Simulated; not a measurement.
# rocksalt-structured DyS

Level of theory: DFT, PBE+U (U_eff = 6 eV on Dy 4f), scalar-relativistic, collinear spin; plane waves to 420 eV with PAW datasets, Γ-centred 10×10×10 mesh, 0.05 eV Gaussian smearing; PAW files: the program's generated set soft_2.

```yaml
crystal:
  lattice:
    - [0.00000, 2.91324, 2.91324]
    - [2.91324, 0.00000, 2.91324]
    - [2.91324, 2.91324, 0.00000]
  atoms:
    - { symbol: Dy, position: [0.50000, 0.50000, 0.50000] }
    - { symbol: S, position: [0.00000, 0.00000, 0.00000] }
```

The cell was built from a prototype; rock salt is the usual structure of such lanthanide and actinide compounds.

Magnetic state: ferromagnetic, site spin moments Dy 4.02 μB.

Task: Which orbitals carry the states at the Fermi level, and how many states are there?

Result: Within 0.1 eV of it: Dy 4f 65 %, Dy 5d 28 % (shares among the projected shells). The Fermi level sits on a steep edge: the density of states is 0.5, 0.3 and 0.2 states/eV per cell at −0.1, 0 and +0.1 eV.

Density of states (tetrahedra, averaged over 0.3 eV; states/eV per cell of 2 atoms; energy in eV from the Fermi level; projections on Löwdin-orthogonalised atomic orbitals, summed over sites):

```csv
E,total,Dy 4f up,S 3p,Dy 5d up,Dy 5d down,Dy 4f down
-5.50,0.0,0.0,0.0,0.0,0.0,0.0
-5.20,0.3,0.0,0.2,0.1,0.0,0.0
-4.90,1.2,0.0,0.7,0.2,0.1,0.0
-4.60,2.1,0.1,1.3,0.2,0.2,0.0
-4.30,1.8,0.1,1.2,0.1,0.1,0.0
-4.00,1.1,0.1,0.8,0.0,0.1,0.0
-3.70,7.2,2.0,4.2,0.7,0.2,0.0
-3.40,4.1,0.5,2.8,0.1,0.6,0.1
-3.10,12.4,9.9,1.9,0.2,0.2,0.1
-2.80,2.5,1.2,1.0,0.1,0.0,0.0
-2.50,3.1,2.8,0.2,0.0,0.0,0.0
-2.20,6.6,6.0,0.4,0.1,0.0,0.0
-1.90,0.9,0.6,0.3,0.0,0.0,0.0
-1.60,0.1,0.1,0.1,0.0,0.0,0.0
-1.30,0.0,0.0,0.0,0.0,0.0,0.0
-1.00,0.0,0.0,0.0,0.0,0.0,0.0
-0.70,0.3,0.0,0.0,0.0,0.0,0.3
-0.40,9.0,0.0,0.1,0.0,0.1,8.8
-0.10,0.7,0.0,0.0,0.0,0.0,0.6
0.20,0.2,0.0,0.0,0.1,0.1,0.0
0.50,0.3,0.0,0.0,0.1,0.1,0.0
0.80,0.4,0.0,0.0,0.2,0.2,0.0
1.10,0.5,0.0,0.0,0.2,0.2,0.0
1.40,0.7,0.0,0.1,0.3,0.2,0.0
1.70,0.9,0.0,0.1,0.4,0.3,0.0
2.00,1.1,0.0,0.1,0.4,0.4,0.0
2.30,1.3,0.0,0.1,0.5,0.4,0.0
2.60,1.3,0.0,0.1,0.5,0.5,0.0
2.90,1.5,0.0,0.1,0.6,0.4,0.0
3.20,1.5,0.0,0.1,0.6,0.5,0.0
3.50,2.0,0.0,0.1,0.8,0.6,0.0
3.80,2.6,0.0,0.2,0.9,0.8,0.0
4.10,2.9,0.0,0.3,1.0,0.8,0.0
4.40,3.2,0.0,0.3,1.1,0.9,0.0
4.70,3.0,0.0,0.3,1.0,0.9,0.0
5.00,2.9,0.0,0.2,1.1,0.9,0.0
5.30,2.8,0.0,0.2,0.9,1.0,0.1
5.60,2.7,0.0,0.2,0.9,0.8,0.1
5.90,2.2,0.0,0.1,0.3,0.9,0.1
```

Formal charges Dy²⁺, S²⁻ leave Dy²⁺ with an open 4f¹⁰ shell. The run still finds no gap: within 0.1 eV of the Fermi level the projected states are 65 % Dy 4f, 28 % Dy 5d.

Hund's first rule gives Dy²⁺ with 10 f electrons 4 unpaired spins, a spin moment of 4 μB; the run has 4.02 μB on Dy (atomic spheres) and 9.95 f electrons on orthogonalised orbitals. The moment is close to the ion's, so in this run the shell is localised and nearly fully polarised. Without spin–orbit coupling the orbital moment, which adds to the spin in such a shell (free ion: L = 6 beside 2S = 4), is missing, so this isn't the moment that neutrons would see.

Open d and f shells can converge to several self-consistent states; this is the one that the run reached. For elements this heavy, spin–orbit coupling would shift levels and gaps; it isn't included here. The order of the orbitals lowers the symmetry, along an axis that is one of several equivalent ones. Site moments are of spin, integrated over atomic spheres. The run holds 0.9 f electrons more on Dy than the trivalent ion has, so it is divalent here. In such compounds it is trivalent as a rule, so this state is likely an artefact, and the extra f charge swells the ion. Only parallel moments were tried, so the real magnetic order may be another.

The state of the open shells isn't shown to be the lowest, and forces and pressures are less sure for it.

Run time: the run behind this (2 atoms in its input, 2 SCF iterations) took 1.9 min on 2 threads of Arm Neoverse V2, with a peak memory of 2 GiB. Command: `dft run input.yaml --threads 2 --pin off --max-ram 2662MiB --backend cpu --events-out ev --progress --plain --runs-dir out`. The host was shared, and the program was a development build.
